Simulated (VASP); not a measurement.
# KI: molecular dynamics with a monitored distance, by stops when the distance exceeds

KI, Fm-3m (no. 225), 8 atoms in the cell. PBE, molecular dynamics; PAW potentials I, K_pv (PBE set).

| Stops when the distance exceeds (Å) | Largest distance met (Å) | Steps run | Mean temperature (K) | Time (s) |
|---|---|---|---|---|
| 3.745 | 3.554 | 80 | 476 | 157 |
| 5.652 | 3.554 | 80 | 476 | 149 |

Limits: 160 fs of 8 atoms are too short for converged averages; the distance is that to the nearest periodic copy, which so small a cell caps.

## Input of the first row

INCAR:
```
SYSTEM = KI
GGA = PE ; PREC = Normal
ENCUT = 200 ; EDIFF = 1E-5
NELMIN = 4 ; NELM = 60
ALGO = Normal ; LREAL = Auto
LASPH = .True. ; ISMEAR = 0
SIGMA = 0.05 ; ISYM = 0
LWAVE = .False. ; LCHARG = .False.
IBRION = 0 ; NSW = 80
POTIM = 2.0 ; TEBEG = 600
TEEND = 600 ; ISIF = 2
MDALGO = 1 ; ANDERSEN_PROB = 0.05
RANDOM_SEED = 588804 0 0 ; VALUE_MAX = 3.745
VALUE_MIN = 1.766 ; KPAR = 2
```

KPOINTS:
```
k-points
0
Monkhorst-Pack
  2 2 2
```

ICONST:
```
R 1 8 7
```

POSCAR:
```
KI
1.0
    7.0655500000      0.0000000000      0.0000000000
    0.0000000000      7.0655500000      0.0000000000
    0.0000000000      0.0000000000      7.0655500000
I K
4 4
Direct
    0.5000000000      0.0000000000      0.0000000000
    0.5000000000      0.5000000000      0.5000000000
    0.0000000000      0.0000000000      0.5000000000
    0.0000000000      0.5000000000      0.0000000000
    0.0000000000      0.0000000000      0.0000000000
    0.0000000000      0.5000000000      0.5000000000
    0.5000000000      0.0000000000      0.5000000000
    0.5000000000      0.5000000000      0.0000000000
```

Commands:
```
cat potpaw_PBE.64/I/POTCAR potpaw_PBE.64/K_pv/POTCAR > POTCAR
mpirun -np 2 vasp_std > vasp.out
```

Changes of the last row against the first:
```
- VALUE_MAX = 3.745
+ VALUE_MAX = 5.652
```

VASP 6.6.1 took 157 s on 2 cores (AMD EPYC 9R45 (Zen 5)), a shared host.
